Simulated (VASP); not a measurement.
# C3OH6 in VASP: relaxation of the atoms with PBE+D3(BJ)

Aim: the relaxation of the atoms of C3OH6 with PBE+D3(BJ).

All numbers are computed with VASP 6.6.1; they aren't measurements. Logs are shortened: lines on timing, memory, paths and dates and some standing lists are left out, and cuts for length are marked.

### Step 1. Starting point

The cell holds a molecule in a box, 10 atoms: a = 14.736 Å, b = 15.236 Å, c = 15.736 Å, α = 90.00°, β = 90.00°, γ = 90.00°.

### Step 2. Relaxation of the atoms, PBE+D3(BJ)

Input file INCAR:

```
SYSTEM = H6C3O
ALGO = Normal
EDIFF = 1E-6
EDIFFG = -0.03
ENCUT = 400
GGA = PE
IBRION = 2
ISIF = 2
ISMEAR = 0
ISYM = 0
IVDW = 12
LASPH = .TRUE.
LCHARG = .FALSE.
LREAL = .FALSE.
LWAVE = .FALSE.
NELM = 80
NSW = 120
PREC = Accurate
SIGMA = 0.01
```

Input file KPOINTS:

```
k-points
0
G
  1 1 1
  0 0 0
```

Input file POSCAR:

```
H6C3O
1.0
   14.7357819089      0.0000000000      0.0000000000
    0.0000000000     15.2357819089      0.0000000000
    0.0000000000      0.0000000000     15.7357819089
C O H
3 1 6
Selective dynamics
Direct
    0.4932542830      0.4430135704      0.5451024154  F F F
    0.5252946071      0.4981338758      0.4699788444  T T T
    0.4854983230      0.5887669288      0.4711834047  T T T
    0.5248391241      0.6549013553      0.4527986598  T T T
    0.5205085170      0.3768859614      0.5406609464  T T T
    0.4195606827      0.4389122461      0.5461893885  T T T
    0.5160000390      0.4718204528      0.6046321263  T T T
    0.5991702761      0.5026398204      0.4682025725  T T T
    0.5027426225      0.4675322373      0.4106780582  T T T
    0.4131315257      0.5902110338      0.4905735839  T T T
```

Potentials or basis: VASP PAW PBE potentials, release 64 (C, O, H).

On the command line:

```sh
$ cat potpaw_PBE.64/C/POTCAR potpaw_PBE.64/O/POTCAR potpaw_PBE.64/H/POTCAR > POTCAR
$ mpirun -np 1 vasp_gam > vasp.out
```

OUTCAR:

```text
SYSTEM = H6C3O
   EDIFF = 1E-6
   EDIFFG = -0.03
   ENCUT = 400
   GGA = PE
   IBRION = 2
   ISIF = 2
   ISMEAR = 0
   ISYM = 0
   IVDW = 12
   LASPH = .TRUE.
   LREAL = .FALSE.
   NELM = 80
   NSW = 120
   PREC = Accurate
 IVDW          = 12

 ion  position               nearest neighbor table
   1  0.493  0.443  0.545-   5 1.09   7 1.09   6 1.09   2 1.52
   2  0.525  0.498  0.470-   8 1.09   9 1.09   3 1.50   1 1.52
   3  0.485  0.589  0.471-  10 1.11   4 1.20   2 1.50
   4  0.525  0.655  0.453-   3 1.20
   5  0.521  0.377  0.541-   1 1.09
   6  0.420  0.439  0.546-   1 1.09
   7  0.516  0.472  0.605-   1 1.09
   8  0.599  0.503  0.468-   2 1.09
   9  0.503  0.468  0.411-   2 1.09
  10  0.413  0.590  0.491-   3 1.11

IMPORTANT INFORMATION: All symmetrisations will be switched off!
NOSYMM: (Re-)initialisation of all symmetry stuff for point group C_1.

----------------------------------------------------------------------------------------

                                     Primitive cell

  volume of cell :    3532.8586

  direct lattice vectors                    reciprocal lattice vectors
    14.735781909  0.000000000  0.000000000     0.067862025  0.000000000  0.000000000
     0.000000000 15.235781909  0.000000000     0.000000000  0.065634964  0.000000000
     0.000000000  0.000000000 15.735781909     0.000000000  0.000000000  0.063549432

  length of vectors
    14.735781909 15.235781909 15.735781909     0.067862025  0.065634964  0.063549432

  position of ions in fractional coordinates (direct lattice)
     0.493254283  0.443013570  0.545102415
     0.525294607  0.498133876  0.469978844
     0.485498323  0.588766929  0.471183405
     0.524839124  0.654901355  0.452798660
     0.520508517  0.376885961  0.540660946
     0.419560683  0.438912246  0.546189388
     0.516000039  0.471820453  0.604632126
     0.599170276  0.502639820  0.468202572
     0.502742623  0.467532237  0.410678058
     0.413131526  0.590211034  0.490573584

  ion indices of the primitive-cell ions
   primitive index   ion index
                 1           1
                 2           2
                 3           3
                 4           4
                 5           5
                 6           6
                 7           7
                 8           8
                 9           9
                10          10

----------------------------------------------------------------------------------------

 KPOINTS: k-points

Automatic generation of k-mesh.
 Grid dimensions read from file:
 generate k-points for:    1    1    1

 Generating k-lattice:

  Cartesian coordinates                     Fractional coordinates (reciprocal lattice)
     0.067862025  0.000000000  0.000000000     1.000000000  0.000000000  0.000000000
     0.000000000  0.065634964  0.000000000     0.000000000  1.000000000  0.000000000
     0.000000000  0.000000000  0.063549432     0.000000000  0.000000000  1.000000000

  Length of vectors
     0.067862025  0.065634964  0.063549432

  Shift w.r.t. Gamma in fractional coordinates (k-lattice)
     0.000000000  0.000000000  0.000000000

 Subroutine IBZKPT returns following result:
 ===========================================

 Found      1 irreducible k-points:

 Following reciprocal coordinates:
            Coordinates               Weight
  0.000000  0.000000  0.000000      1.000000
   k-points           NKPTS =      1   k-points in BZ     NKDIM =      1   number of bands    NBANDS=     18
   number of dos      NEDOS =    301   number of ions     NIONS =     10
   total plane-waves  NPLWV = ******
   dimension x,y,z NGX =    96 NGY =  100 NGZ =  108
   dimension x,y,z NGXF=   192 NGYF=  200 NGZF=  216
   ions per type =               3   1   6
   NGX,Y,Z   is equivalent  to a cutoff of  10.83, 10.91, 11.41 a.u.
   NGXF,Y,Z  is equivalent  to a cutoff of  21.66, 21.82, 22.82 a.u.
 SYSTEM =  H6C3O
   PREC   = accura    normal or accurate (medium, high low for compatibility)
   ISTART =      0    job   : 0-new  1-cont  2-samecut
   ICHARG =      2    charge: 1-file 2-atom 10-const
   ISPIN  =      1    spin polarized calculation?
   LNONCOLLINEAR =      F non collinear calculations
   LSORBIT =      F    spin-orbit coupling
   LASPH  =      T    aspherical Exc in radial PAW
   ENCUT  =  400.0 eV  29.40 Ry    5.42 a.u.  24.03 24.85 25.66*2*pi/ulx,y,z
   NELM   =     80;   NELMIN=  2; NELMDL= -5     # of ELM steps
   EDIFF  = 0.1E-05   stopping-criterion for ELM
   LREAL  =      F    real-space projection
   EDIFFG = -.3E-01   stopping-criterion for IOM
   NSW    =    120    number of steps for IOM
   IBRION =      2    ionic relax: 0-MD 1-quasi-New 2-CG
   NFREE  =      1    steps in history (QN), initial steepest desc. (CG)
   ISIF   =      2    stress and relaxation
   ISYM   =      0    0-nonsym 1-usesym 2-fastsym
   POTIM  = 0.5000    time-step for ionic-motion
   TEBEG  =    0.0;   TEEND  =   0.0 temperature during run
   PSTRESS=    0.0 pullay stress
   NELECT =      24.0000    total number of electrons
   NUPDOWN=      -1.0000    fix difference up-down
   EMIN   =  10.00;   EMAX   =-10.00  energy-range for DOS
   EFERMI =   0.00;   METHOD = LEGACY
   ISMEAR =     0;   SIGMA  =   0.01  broadening in eV -4-tet -1-fermi 0-gaus
   EFERMI_NEDOS =   21; number of points for ismear=-14 and -15
   IALGO  =     38    algorithm
   IMIX   =      4    mixing-type and parameters
     AMIX     =   0.40;   BMIX     =  1.00
     AMIX_MAG =   1.60;   BMIX_MAG =  1.00
  volume/ion in A,a.u.               =     353.29      2384.09
  Fermi-wavevector in a.u.,A,eV,Ry     =   0.310053  0.585916  1.307970  0.096133
  Thomas-Fermi vector in A             =   1.187332
   LORBIT       =      0    0 simple, 1 ext, 2 COOP (PROOUT), +10 PAW based schemes
   GGA     = PE    functional components
   LHFCALC =     F    Hartree Fock is set to
   AEXX    =    0.0000 exact exchange contribution
   IVDW    =    12    specifies the selected vdW correction
   LEPSILON=     F    determine dielectric tensor
   LRPA    =     F    only Hartree local field effects (RPA)
 conjugate gradient relaxation of ions
 non-spin polarized calculation
 Gauss-broadening in eV      SIGMA  =   0.01
  energy-cutoff  :      400.00
  volume of cell :     3532.86
 maximum number of plane-waves:     32086
   NGX = 49   NGY = 49   NGZ = 51

--------------------------------------- Ionic step        1  -------------------------------------------

 number of electron      24.0000004 magnetization

 Free energy of the ion-electron system (eV)
  ---------------------------------------------------
  ext. energy  EPLUGINS =         0.00000000
  ---------------------------------------------------
  free energy    TOTEN  =       -55.59191267 eV

  energy without entropy =      -55.59191267  energy(sigma->0) =      -55.59191267

------------------------ aborting loop because EDIFF is reached ----------------------------------------

 Edisp (eV)   -0.16228

 E8    (eV) :    -0.0451

  FORCE on cell =-STRESS in cart. coord.  units (eV):
  Direction    XX          YY          ZZ          XY          YZ          ZX
  --------------------------------------------------------------------------------------
  -------------------------------------------------------------------------------------
  Total       0.51285     1.19495    -0.30723     0.92151    -0.40577    -0.40336
  in kB       0.23258     0.54192    -0.13933     0.41791    -0.18402    -0.18292
  external pressure =        0.21 kB  Pullay stress =        0.00 kB
[... 121 lines left out ...]
  FREE ENERGIE OF THE ION-ELECTRON SYSTEM (eV)
  ---------------------------------------------------
  free  energy   TOTEN  =       -55.7774129147 eV

  energy  without entropy=      -55.7774129147  energy(sigma->0) =      -55.77741291

[... ionic steps 4 to 48 ...]

--------------------------------------- Ionic step       49  -------------------------------------------

 number of electron      24.0000001 magnetization

------------------------ aborting loop because EDIFF is reached ----------------------------------------

 Edisp (eV)   -0.16090

 E8    (eV) :    -0.0448
[... 85 lines left out ...]
  energy  without entropy=      -55.7954938281  energy(sigma->0) =      -55.79549383

--------------------------------------- Ionic step       51  -------------------------------------------

 number of electron      24.0000000 magnetization

 Free energy of the ion-electron system (eV)
  ---------------------------------------------------
  ext. energy  EPLUGINS =         0.00000000
  ---------------------------------------------------
  free energy    TOTEN  =       -55.63465655 eV

  energy without entropy =      -55.63465655  energy(sigma->0) =      -55.63465655

 E-fermi :  -5.6501     XC(G=0):  -0.4098

 val. band max:       -5.7676155711   @ k =   0.0000   0.0000   0.0000
 cond. band min:      -2.0202045309   @ k =   0.0000   0.0000   0.0000
 fundamental gap:      3.7474110401
 Fermi energy:        -5.6500619102

 k-point     1 :       0.0000    0.0000    0.0000
  band No.  band energies     occupation
      1     -26.1214      2.00000
      2     -19.6023      2.00000
      3     -16.2822      2.00000
      4     -14.0958      2.00000
      5     -11.6849      2.00000
      6     -10.9562      2.00000
[... 10 lines left out ...]
     17       0.2286      0.00000
     18       0.3873      0.00000
[... 39 lines left out ...]
  FREE ENERGIE OF THE ION-ELECTRON SYSTEM (eV)
  ---------------------------------------------------
  free  energy   TOTEN  =       -55.7955612536 eV

  energy  without entropy=      -55.7955612536  energy(sigma->0) =      -55.79556125

 reached required accuracy - stopping structural energy minimisation
```

Run time: 45 min. Hardware: 1 thread of Intel Xeon Platinum 8488C (Sapphire Rapids), shared host; peak memory 2 GiB.

Results:

```yaml
Free_energy: -55.7956 eV
Energy_gained_by_relaxing: 4.1 meV/atom
Ionic_steps: 51
Gap_between_the_frontier_levels: 3.75 eV
Dispersion_energy_per_atom: -0.016 eV
```

The path:
```csv
step,energy change (eV),largest force (eV/Å),pressure (GPa)
1,0.0000,1.8298,0.02
3,-0.0232,0.5658,-0.02
5,-0.0281,0.6279,-0.07
7,-0.0353,0.2449,-0.06
9,-0.0371,0.2057,-0.06
11,-0.0378,0.1119,-0.06
13,-0.0383,0.0848,-0.06
15,-0.0386,0.1163,-0.06
17,-0.0389,0.0923,-0.06
19,-0.0391,0.0968,-0.06
21,-0.0392,0.0985,-0.06
23,-0.0392,0.0982,-0.06
25,-0.0395,0.0709,-0.06
27,-0.0396,0.0864,-0.06
29,-0.0399,0.0672,-0.06
31,-0.0400,0.0659,-0.06
33,-0.0402,0.0388,-0.06
35,-0.0403,0.0336,-0.06
37,-0.0405,0.0446,-0.06
39,-0.0406,0.0971,-0.07
41,-0.0408,0.0647,-0.06
43,-0.0409,0.0944,-0.06
45,-0.0411,0.0619,-0.06
47,-0.0412,0.0438,-0.06
49,-0.0413,0.0558,-0.06
51,-0.0414,0.0286,-0.06
```

Final structure:
```
CELL_PARAMETERS angstrom
14.73578 0.00000 0.00000
0.00000 15.23578 0.00000
0.00000 0.00000 15.73578
ATOMIC_POSITIONS crystal
C 0.49325 0.44301 0.54510
C 0.52498 0.49878 0.46975
C 0.48502 0.58976 0.46993
O 0.52665 0.65702 0.45428
H 0.51975 0.37582 0.54028
H 0.41874 0.43882 0.54760
H 0.51677 0.47080 0.60573
H 0.59931 0.50397 0.46643
H 0.50198 0.46779 0.40994
H 0.41066 0.59269 0.48570
```

Levels at points of the mesh, in eV from the valence-band top:
```csv
k point,band 9,band 10,band 11,band 12,band 13,band 14,band 15,band 16
"(0.00, 0.00, 0.00)",-3.50,-3.18,-2.72,0.00,3.75,5.27,5.81,5.88
```

Caveat: the cutoff is under 1.25 times the usual one of these potentials, so pressure, stress and relaxed cells hold a basis-set (Pulay) error; the standard files for N, O and F lose accuracy on very short bonds. A hybrid or GW would open this gap; PBE tends to underestimate it.
